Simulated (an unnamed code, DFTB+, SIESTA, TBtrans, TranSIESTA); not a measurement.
# Transport through Al chain with one O atom in line (relaxed at zero bias, lead layers held)

Which level of theory is enough for the transmission of Al chain with one O atom in line (relaxed at zero bias, lead layers held)? The current runs along the third cell vector; the first and last atoms are layers of the leads.

Main program and level: SIESTA 5.4.2, the unnamed code, TranSIESTA 5.4.2, TBtrans 5.4.2 and DFTB+ 25.1; PBE, numerical atomic orbitals (DZP), PseudoDojo norm-conserving files converted to PSML; other levels are named step by step, in the first sound run; inputs show where later runs differ.

## Step 1: Set-up

The cell holds 13 atoms: 12 Al and 1 O. Cell: a = 9.000 Å, b = 9.000 Å, c = 29.691 Å, α = 90.0°, β = 90.0°, γ = 90.0°. Regions: left electrode layer, 4 atoms (4 Al); scattering region, 5 atoms (4 Al and 1 O); right electrode layer, 4 atoms (4 Al). Vacuum lies along a and b. The structure's axis is c.

## Step 2: Relaxation with the leads held

The cell was put together by a script, and a conductance hangs on how the channel binds, so the channel relaxes first, in a cell of fixed length. The input lists the atoms that are held; the electrode layers are among them, since they must match the electrode run.

The input, RELAX.fdf:

```
SystemLabel RELAX
NumberOfAtoms 13
NumberOfSpecies 2
%block ChemicalSpeciesLabel
  1 13 Al
  2 8 O
%endblock ChemicalSpeciesLabel
LatticeConstant 1.0 Ang
%block LatticeVectors
  9.000000 0.000000 0.000000
  0.000000 9.000000 0.000000
  0.000000 0.000000 29.690600
%endblock LatticeVectors
AtomicCoordinatesFormat Ang
%block AtomicCoordinatesAndAtomicSpecies
  4.500000 4.500000 1.200000 1
  4.500000 4.500000 3.600000 1
  4.500000 4.500000 6.000000 1
  4.500000 4.500000 8.400000 1
  4.500000 4.500000 10.800000 1
  4.500000 4.500000 13.200000 1
  4.500000 4.500000 14.845300 2
  4.500000 4.500000 16.490600 1
  4.500000 4.500000 18.890600 1
  4.500000 4.500000 21.290600 1
  4.500000 4.500000 23.690600 1
  4.500000 4.500000 26.090600 1
  4.500000 4.500000 28.490600 1
%endblock AtomicCoordinatesAndAtomicSpecies
XC.Functional GGA
XC.Authors PBE
PAO.BasisSize DZP
PAO.EnergyShift 0.01 Ry
PAO.SplitNorm 0.15
Mesh.Cutoff 300 Ry
ElectronicTemperature 800 K
Spin non-polarized
MaxSCFIterations 100
SCF.MustConverge false
SCF.DM.Tolerance 0.0002
SCF.H.Tolerance 0.002 eV
SCF.Mixer.Method Pulay
SCF.Mixer.Weight 0.1
SCF.Mixer.History 10
WriteMullikenPop 1
%block kgrid.MonkhorstPack
  1 0 0 0.0
  0 1 0 0.0
  0 0 4 0.0
%endblock kgrid.MonkhorstPack
MD.TypeOfRun Broyden
MD.Steps 40
MD.MaxForceTol 0.05 eV/Ang
MD.MaxDispl 0.15 Ang
Geometry.Must.Converge false
WriteForces true
WriteMDXmol true
%block Geometry.Constraints
  atom [1 -- 4]
  atom [10 -- 13]
%endblock Geometry.Constraints
```

The run is started by

```sh
> OMP_NUM_THREADS=1 mpirun -n 2 siesta RELAX.fdf > relax.out
```

Log:

```text
[set-up: chosen lines alone; mixer, timer, moment and ruler lines and repeats of a warning are left out throughout]
                           *  WELCOME TO SIESTA  *
reinit: Reading from file RELAX.fdf
reinit: System Label: RELAX
%block PAO.Basis                 # Define Basis set
# WARNING: This information might be incomplete!
Al                    2                    # Species label, number of l-shells
 n=3   0   2                         # n, l, Nzeta
   6.130      4.449
   1.000      1.000
 n=3   1   2 P   1                   # n, l, Nzeta, Polarization, NzetaPol
   7.969      5.883
   1.000      1.000
O                     2                    # Species label, number of l-shells
 n=2   0   2                         # n, l, Nzeta
   3.532      2.299
   1.000      1.000
 n=2   1   2 P   1                   # n, l, Nzeta, Polarization, NzetaPol
   4.300      2.782
   1.000      1.000
%endblock PAO.Basis
siesta: System type = chain
initatomlists: Number of atoms, orbitals, and projectors:     13   169   229
redata: Spin configuration                          = none
redata: Mesh Cutoff                                 =   300.0000 Ry
redata: Max. number of SCF Iter                     =      100
Total number of electrons:    42.000000
siesta: k-grid: Number of k-points = 3
  [ 1 -- 4 ]
  [ 10 -- 13 ]
                        Begin Broyden opt. move =      0
Attempting to read DM from file... Failed...
InitMesh: MESH = 96 x 96 x 320 = 2949120
InitMesh: Mesh cutoff (required, used) =   300.000   314.456 Ry
[...]
iscf     Eharris(eV)        E_KS(eV)     FreeEng(eV)     dDmax    Ef(eV) dHmax(eV)
   scf:    1    -1157.610267    -1173.344735    -1173.557313  1.626081 -3.826567  7.454045
   scf:    2    -1087.430356    -1155.532238    -1155.857929  0.192322 -3.712029 20.565143
   scf:    3    -1185.342877    -1179.842421    -1180.099105  0.107728 -3.797101  7.266029
   scf:    4    -1180.922316    -1181.053080    -1181.358531  0.047856 -3.760313  2.178714
   scf:    5    -1181.371738    -1181.334304    -1181.628974  0.019256 -3.749260  1.579929
   scf:    6    -1181.342906    -1181.430289    -1181.704435  0.016252 -3.737647  0.545257
   scf:    7    -1181.448123    -1181.451799    -1181.733232  0.007978 -3.739093  0.153346
   scf:    8    -1181.453748    -1181.458881    -1181.736313  0.006177 -3.741019  0.187284
   scf:    9    -1180.815639    -1181.224684    -1181.487155  0.011962 -3.733630  1.280230
   scf:   10    -1181.139952    -1181.183479    -1181.445750  0.004584 -3.744523  1.454380
   scf:   11    -1181.554348    -1181.445882    -1181.719105  0.011667 -3.758371  0.353507
   scf:   12    -1181.350819    -1181.438614    -1181.721852  0.008734 -3.768750  0.428554
   scf:   13    -1181.469902    -1181.462277    -1181.742779  0.003640 -3.767250  0.044659
   scf:   14    -1181.463194    -1181.462793    -1181.743036  0.000342 -3.767046  0.021611
   scf:   15    -1181.463185    -1181.463011    -1181.743078  0.000248 -3.766848  0.001824
   scf:   16    -1181.462996    -1181.463004    -1181.743078  0.000041 -3.766838  0.001082
SCF Convergence by DM+H criterion
max |DM_out - DM_in|         :     0.0000409408
max |H_out - H_in|      (eV) :     0.0010821879
SCF cycle converged after 16 iterations
[...]
siesta: E_KS(eV) =            -1181.4630
[...]
Max    2.595910    constrained
[...]
Begin Broyden opt. move =      1
[...]
InitMesh: MESH = 96 x 96 x 320 = 2949120
InitMesh: Mesh cutoff (required, used) =   300.000   314.456 Ry
[...]
iscf     Eharris(eV)        E_KS(eV)     FreeEng(eV)     dDmax    Ef(eV) dHmax(eV)
[... further lines left out ...]
   scf:    4    -1181.616401    -1181.634165    -1181.912217  0.011043 -3.792087  0.146635
   scf:    5    -1181.635516    -1181.635357    -1181.913338  0.001365 -3.792305  0.024112
   scf:    6    -1181.634838    -1181.635135    -1181.913351  0.000402 -3.792928  0.021145
   scf:    7    -1181.635143    -1181.635152    -1181.913383  0.000151 -3.792995  0.014844
   scf:    8    -1181.635088    -1181.635166    -1181.913355  0.000404 -3.793038  0.021788
   scf:    9    -1181.635175    -1181.635176    -1181.913387  0.000150 -3.793134  0.011178
   scf:   10    -1181.634866    -1181.635074    -1181.913350  0.000319 -3.793252  0.022801
   scf:   11    -1181.635195    -1181.635154    -1181.913399  0.000195 -3.793169  0.002168
   scf:   12    -1181.635169    -1181.635162    -1181.913400  0.000022 -3.793150  0.000788
SCF Convergence by DM+H criterion
max |DM_out - DM_in|         :     0.0000217850
max |H_out - H_in|      (eV) :     0.0007876267
SCF cycle converged after 12 iterations
[...]
siesta: E_KS(eV) =            -1181.6352
[...]
Max    0.446672    constrained
[...]
Begin Broyden opt. move =      3
[...]
InitMesh: MESH = 96 x 96 x 320 = 2949120
InitMesh: Mesh cutoff (required, used) =   300.000   314.456 Ry
[...]
iscf     Eharris(eV)        E_KS(eV)     FreeEng(eV)     dDmax    Ef(eV) dHmax(eV)
   scf:    1    -1178.978396    -1180.732600    -1181.014226  0.041907 -3.797199  3.385082
   scf:    2     -822.572920    -1065.938396    -1065.970881  0.251444 -4.408052 32.238265
   scf:    3    -1208.915743    -1179.188792    -1179.453170  0.196453 -3.777286  4.646017
   scf:    4    -1177.949669    -1181.127815    -1181.401901  0.070298 -3.794993  2.342205
   scf:    5    -1176.588057    -1180.466094    -1180.733112  0.056686 -3.784926  3.328193
   scf:    6    -1181.984313    -1181.382647    -1181.653748  0.016673 -3.789325  1.599406
   scf:    7    -1181.719448    -1181.581990    -1181.854808  0.007918 -3.791460  0.820170
   scf:    8    -1181.658866    -1181.625014    -1181.898245  0.002912 -3.792388  0.530091
   scf:    9    -1181.558359    -1181.637480    -1181.911697  0.009117 -3.795241  0.391362
   scf:   10    -1181.659717    -1181.654344    -1181.928465  0.003275 -3.794567  0.068729
   scf:   11    -1181.653997    -1181.654177    -1181.928281  0.000109 -3.794577  0.079763
   scf:   12    -1181.652348    -1181.653349    -1181.927400  0.000398 -3.794593  0.119107
   scf:   13    -1181.655178    -1181.655008    -1181.928992  0.001115 -3.794204  0.004446
   scf:   14    -1181.655083    -1181.655046    -1181.928993  0.000035 -3.794217  0.002457
   scf:   15    -1181.655054    -1181.655050    -1181.928993  0.000016 -3.794218  0.001267
SCF Convergence by DM+H criterion
max |DM_out - DM_in|         :     0.0000155293
max |H_out - H_in|      (eV) :     0.0012668372
SCF cycle converged after 15 iterations
[...]
siesta: E_KS(eV) =            -1181.6550
[...]
Max    0.012693    constrained
[...]
outcoor: Relaxed atomic coordinates (Ang):
[...]
siesta: Final energy (eV):
siesta:  Band Struct. =    -340.294537
siesta:       Kinetic =     546.880300
siesta:       Hartree =     915.847942
siesta:         Edftu =       0.000000
siesta:       Eso     =       0.000000
siesta:    Ext. field =       0.000000
siesta:         Exch. =    -390.904624
siesta:         Corr. =     -44.841808
siesta:     Bulk bias =       0.000000
siesta:   Exch.-corr. =    -435.746432
siesta:  Ion-electron =   -2281.425614
siesta:       Ion-ion =      72.788755
siesta:       Ekinion =       0.000000
siesta: D3 dispersion =       0.000000
siesta:         Total =   -1181.655050
siesta:         Fermi =      -3.794218
siesta: Atomic forces (eV/Ang):
siesta:      1    0.000000   -0.000000   -0.007102
siesta:      2   -0.000000    0.000000   -0.058230
siesta:      3   -0.000000   -0.000000    0.088950
siesta:      4    0.000000    0.000000    0.000841
siesta:      5    0.000000   -0.000000    0.012693
siesta:      6   -0.000000   -0.000000   -0.007799
siesta:      7    0.000000    0.000000    0.000366
siesta:      8   -0.000000   -0.000000    0.007387
siesta:      9    0.000000    0.000000   -0.012563
siesta:     10   -0.000000   -0.000000   -0.000921
siesta:     11    0.000000   -0.000000   -0.088942
siesta:     12    0.000000   -0.000000    0.058225
siesta:     13   -0.000000    0.000000    0.007100
siesta: ----------------------------------------
siesta:    Tot    0.000000    0.000000    0.000005
[...]
WARNING: BASIS_ENTHALPY and BASIS_HARRIS_ENTHALPY files are deprecated. They will be removed in future releases.
[...]
Mulliken Atomic Populations:
Atom #   charge [q] valence [e]  Species
     1    -0.004023    3.004023  Al
     2     0.002020    2.997980  Al
     3     0.010845    2.989155  Al
     4    -0.027747    3.027747  Al
     5    -0.080323    3.080323  Al
     6     0.264307    2.735693  Al
     7    -0.330161    6.330161  O
     8     0.264307    2.735693  Al
     9    -0.080322    3.080322  Al
    10    -0.027746    3.027746  Al
    11     0.010845    2.989155  Al
    12     0.002020    2.997980  Al
    13    -0.004023    3.004023  Al
--------------------
 Total    -0.000000
[...]
Job completed
Job completed
```

The job ended after 2.3 min (2 MPI ranks of Intel Xeon Platinum 8375C at 2.90GHz (Ice Lake), shared host; peak memory 0.89 GiB).

Relaxation path:

| step | energy less that of the first step (eV) |
| --- | --- |
| 1 | 0.0000 |
| 2 | -0.1523 |
| 3 | -0.1722 |

The atoms that moved most (Å):

| atom | dx | dy | dz | length |
| --- | --- | --- | --- | --- |
| Al8 | 0.000 | 0.000 | 0.071 | 0.071 |
| Al6 | 0.000 | 0.000 | -0.071 | 0.071 |
| Al5 | 0.000 | 0.000 | -0.050 | 0.050 |
| Al9 | 0.000 | 0.000 | 0.050 | 0.050 |

This step gave:

```
free energy                            : -1181.9290 eV
Fermi energy                           : -3.794 eV
orbitals                               : 169
largest force component on a free atom : 0.01269 eV/Å
geometry steps                         : 4
```

The path lists 3 of the run's 4 geometries; the energy of the last one is missing from the table. From the first geometry to the last the energy changes by -0.192 eV.

[end of part 1 of 6]

[Logs are printed without paths, hosts, clocks, repeated set-up lines and the standing remarks that a program may print on its own settings, such as how far it seeks lower states.]

[Hosts, paths, dates, database ids (printed as entryN), source tags and the programs' standing remarks are cut or masked in the printed files.]

[The hand estimate by Mott's formula is printed only where it lies within 25 % of the full integral.]
